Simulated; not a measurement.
Pd, dhcp: geometry optimisation

All numbers below come from DFT, BLYP, plane waves (420 eV) with PAW, scalar-relativistic. The PAW files were generated under PBE, with cores re-solved for the functional.

k-point mesh 13×13×4, Fermi-Dirac smearing 0.05 eV, starting moments 0.50 ×2, -0.50 ×2 μB. Cell and atoms relax.

Starting structure:

```
Pd
1.0
     2.75050    0.00000    0.00000
    -1.37525    2.38200    0.00000
     0.00000    0.00000    8.98313
Pd
4
Cartesian
  0.0000 0.0000 0.0000
  0.0000 0.0000 4.4916
  0.0000 1.5880 2.2458
  1.3753 0.7940 6.7374
```

Question: What cell does the relaxation end in?

Answer: P6_3/mmc with a = 2.835 Å, c = 9.411 Å (c/a = 3.320); 16.37 Å³ per atom against 14.71 at the start (11.3 %).

Question: How much energy does the relaxation gain?

Answer: 89.3 meV per atom.

Path of the relaxation (the plane waves are chosen anew near the end, which can shift the energy a little):

```
step  E − E(final) (meV/atom)  V (Å³/atom)  P (GPa)  max force (eV/Å)
   0                    89.34       14.714    19.21             0.000
   1                     5.03       16.771    -3.11             0.000
   2                     0.95       16.452    -0.70             0.000
   3                     0.63       16.356     0.08             0.000
   4                     0.60       16.358     0.07             0.000
   5                     0.59       16.367     0.00             0.000
   6                     0.00       16.367     0.05             0.000
   7                     0.00       16.372     0.00             0.000
   8                     0.00       16.372     0.00             0.000
```

Question: Which magnetic state does it end in?

Answer: non-magnetic.

Timing: the BLYP relaxation behind this (4 atoms in its input) took 89 s (wall time) on 2 threads of Arm Neoverse V2. The host was shared, and the program was a development build.
